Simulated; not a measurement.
Level of theory: DFT PBE, scalar-relativistic, plane waves, PAW. Settings: cutoff 420 eV, Γ-centred meshes spaced at most about 0.3 Å⁻¹, and about 0.25 Å⁻¹ or finer for metals (2π included), Gaussian smearing. No spin polarisation in the final relaxations.

Temperature and zero-point effects are left out. All come from trial cells, and lower structures may exist.

Question: Which of these relaxed structures of SnSbS2 is the lowest in energy?
A.

```
Sn Sb S
1.0
     4.11290    0.00000    0.00000
     0.00000    4.11290    0.00000
     0.00000    0.00000    5.82890
Sn Sb S
1 1 2
Direct
  0.00000 0.00000 0.50000
  0.50000 0.50000 0.00000
  0.00000 0.00000 0.00000
  0.50000 0.50000 0.50000
```

B.

```
Sn Sb S
1.0
     5.26587    0.00000    0.00000
     0.00000    5.26587    0.00000
     0.00000    0.00000    3.55556
Sn Sb S
1 1 2
Direct
  0.50000 0.50000 0.50000
  0.00000 0.00000 0.00000
  0.00000 0.50000 0.12349
  0.50000 0.00000 0.87651
```

Answer: A. It has Sn and Sb ordered on rock salt sites, space group P4/mmm (No. 123); the next, B, with space group P-4m2 (No. 115), lies 47 meV/atom higher. Counting S or Sb atoms around Sn (for each partner element, those within 1.25 times its shortest distance or 1.15 times the sum of covalent radii, where it is the nearest in units of that sum or under 1.3; a plus sign parts groups by distance over the sum of covalent radii; the shortest distance is added where it exceeds 1.18 times the sum of covalent radii), the lowest has Sn 6 from 2.9 Å and the next has Sn 4+4 from 3.0 Å.

Spin–orbit coupling, which can matter for Sb, is left out. In P4/mmm, P-4m2 an odd number of electrons in the primitive cell allows no gap without spin; a larger cell or a magnetic state could open one. Cells relaxed within their symmetry can be saddle points. Some candidate types were left out of the draw beforehand, so a known form may be missing.

Of two of the runs behind this (PBE cell relaxation; inputs of 4 atoms), the shorter took 91 s of wall time and the longer 3.3 min, on one thread of Arm Neoverse V2. Launch command: `dft run input.yaml --threads 1 --pin off --max-ram 2560MiB --backend cpu --events-out ev --progress --plain --runs-dir out`. The hosts were shared, and the program was a development build.
